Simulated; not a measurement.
# RbEuS₂ single point

The input, for the program (plane waves, PAW):

```yaml
crystal:
  lattice:
    - [2.09387, 3.763958, -0.018515]
    - [-2.110291, 3.773439, 0.053043]
    - [-2.237146, 1.297833, 7.853224]
  atoms:
    - { symbol: Eu, position: [0.537667, 0.990947, 0.477937], spin: 7, spin_axis: [0.48613, 0.87387, -0.0043] }
    - { symbol: S, position: [0.178449, 0.566121, 0.684545] }
    - { symbol: S, position: [0.800443, 0.451931, 0.318335] }
    - { symbol: Rb, position: [0.027391, 0.01309, 0.994849] }
kpoints:
  mp_grid: { grid: [5, 5, 3], shift: [0.5, 0.5, 0.5] }
magnetization:
  noncollinear: true
  spin_orbit: true
scf:
  occupations: { method: fermi_dirac }
  lower_state_search: "off"
  max_iter: 200
hamiltonian:
  pseudopotentials: { kind: paw_fr }
  xc: lda
basis:
  ecutwfc: 420
  fft_grid_basis: typed
output:
  forces: true
  stress: true
  eigenvalues: true
  bader: true
  populations: true
  elf: true
  write_potential: true
  volumetric_format: npy
  dos:
    e_range: [-12, 8]
    de: 0.05
    projected: { site_lists: { Eu: [Eu], Rb: [Rb], S: [S] } }
    method: { smearing: { sigma: 0.1, scheme: gaussian } }
checkpoint:
  read: saved_state
```

The saved state is an earlier solution for the same cell, perhaps on another mesh. Magnetic state (reached from a saved solution, and it need not be the lowest): Eu1 along (0.21, 0.03, -0.98).

Output (shortened):

```
SCF iter   1: F=—  Δρ=9.65e-3  dr2=7.25e-2  dr2_m=3.76e-2  |M|=5.97e0 ∫|m|=6.88e0 μB
SCF iter   2: F=—  Δρ=1.02e-2  dr2=1.43e-1  dr2_m=3.35e-2  |M|=5.96e0 ∫|m|=6.62e0 μB  defer=91
SCF iter   3: F=—  Δρ=2.96e-3  dr2=1.90e-3  dr2_m=3.40e-3  |M|=5.96e0 ∫|m|=6.75e0 μB  defer=157
SCF iter   4: F=—  Δρ=2.07e-3  dr2=6.03e-4  dr2_m=2.02e-3  |M|=5.96e0 ∫|m|=6.77e0 μB  defer=156
SCF iter   5: F=—  Δρ=1.45e-3  dr2=2.53e-4  dr2_m=8.24e-4  |M|=5.96e0 ∫|m|=6.76e0 μB  defer=156
SCF iter   6: F=—  Δρ=1.02e-3  dr2=1.18e-4  dr2_m=3.98e-4  |M|=5.96e0 ∫|m|=6.76e0 μB  defer=156
SCF iter   7: F=—  Δρ=7.13e-4  dr2=1.98e-4  dr2_m=2.29e-4  |M|=5.96e0 ∫|m|=6.77e0 μB  defer=156
SCF iter   8: F=—  Δρ=8.74e-4  dr2=1.09e-3  dr2_m=2.52e-4  |M|=5.96e0 ∫|m|=6.75e0 μB  defer=156  recentre
SCF iter   9: F=—  Δρ=4.71e-4  dr2=6.88e-6  dr2_m=8.21e-5  |M|=5.96e0 ∫|m|=6.76e0 μB  defer=157
SCF iter  10: F=—  Δρ=1.91e-5  dr2=1.51e-6  dr2_m=4.16e-8  |M|=5.96e0 ∫|m|=6.76e0 μB  defer=157
SCF iter  11: F=—  Δρ=1.15e-5  dr2=9.62e-7  dr2_m=1.75e-8  |M|=5.96e0 ∫|m|=6.76e0 μB  defer=157
SCF iter  12: F=—  Δρ=2.91e-5  dr2=1.40e-6  dr2_m=1.95e-7  |M|=5.96e0 ∫|m|=6.76e0 μB  defer=157
SCF iter  13: F=—  Δρ=8.51e-6  dr2=1.28e-7  dr2_m=1.48e-8  |M|=5.96e0 ∫|m|=6.76e0 μB  defer=157
SCF iter  14: F=-13491.1904 eV  Δρ=2.26e-6  dr2=7.06e-9  dr2_m=2.92e-9  |M|=5.96e0 ∫|m|=6.76e0 μB
SCF iter   1: F=—  Δρ=2.87e-6  dr2=9.39e-9  dr2_m=3.90e-9  |M|=5.96e0 ∫|m|=6.76e0 μB  defer=1
SCF iter   2: F=—  Δρ=3.00e-6  dr2=1.59e-8  dr2_m=2.93e-9  |M|=5.96e0 ∫|m|=6.76e0 μB
SCF iter   3: F=-13491.1904 eV  Δρ=2.25e-6  dr2=5.48e-9  dr2_m=2.33e-9  |M|=5.96e0 ∫|m|=6.76e0 μB
Magnetization: |M| = 5.9610 μB,  M = (+1.2696, +0.1876, -5.8212) μB
Absolute magnetization: 6.7635 μB (∫|m|, with the PAW one-centre terms)
  site 0: m = (+1.3177, +0.1947, -6.0478) μB, |m| = 6.1928 μB  (R = 1.08 Å)
  site 1: m = (-0.0372, -0.0054, +0.1747) μB, |m| = 0.1787 μB  (R = 1.08 Å)
  site 2: m = (-0.0270, -0.0039, +0.1247) μB, |m| = 0.1276 μB  (R = 1.12 Å)
  site 3: m = (-0.0009, -0.0001, +0.0043) μB, |m| = 0.0044 μB  (R = 1.36 Å)
Free energy (F): -13491.1904 eV
Harris-Foulkes:  -13491.1904 eV  (|F-HF|=2.79e-9)
Internal energy: -13491.0475 eV  (E = F + TS)
E sigma→0 (E₀):  -13491.1190 eV
Entropy (-TS):   -0.1429 eV (-35.728 meV/atom)
Fermi energy:    5.2346 eV
--- Per-component energies (eV) ---
  E_band       = -170.7448
  E_kinetic    = 768.2961
  E_local      = -3519.8698  (includes V_loc(G=0)·N_el)
  E_nonlocal   = 691.2837
  E_hartree    = 1335.6459
  E_xc         = -502.5857
  E_vxc        = -521.1293  (∫ρ·V_xc dr)
  E_paw        = -9846.0648  (= ΣΔE_a)
  E_vpaw       = -260.6153  (= ΣTr[D̂ρ^β])
  E_aug_tail   = 0.0000  (compensation charges beyond the density's cutoff)
  E_ewald      = -2419.4672
  E_core_change = 1.7143  (= ΣΔE_core)
  E_smearing   = -0.1429  (= −TS)
--- Stress (GPa, compression-positive) ---
       -2.5104       0.3336       1.6738
        0.3335      -4.1882       0.8521
        1.6738       0.8521      -3.4726
  P = ⅓ Tr σ = -3.3904 GPa (-33.904 kbar)
--- Löwdin populations: 4 sites ---
  site symbol       q [e]
     0     Eu     16.7915
     1      S      6.4455
     2      S      6.3875
     3     Rb      8.2454
  spilling = 0.0034 (of n_electrons = 38.0000)
--- Bader charges: 4 sites ---
  site symbol  charge [e]  shift [e]  m_x [muB]  m_y [muB]  m_z [muB]
     0     Eu      1.6185     0.0003     1.3463     0.1988    -6.1794
     1      S     -1.1681     0.0003    -0.0463    -0.0068     0.2179
     2      S     -1.2233     0.0000    -0.0280    -0.0041     0.1295
     3     Rb      0.7729     0.0000    -0.0020    -0.0003     0.0091
```

Absolute energies hang on the potentials; compare differences alone.

Origin: a strained cell with displaced atoms, so it need not be a known compound. Caveats: the SCF threshold is loose for a stress; the k mesh is coarse if the cell is a metal; f shells without a U or exact exchange are poorly placed.

Time and hardware: the run behind this (4 atoms in its input) took 2.2 min of wall time on 2 threads (processor not recorded). The program was a development build.
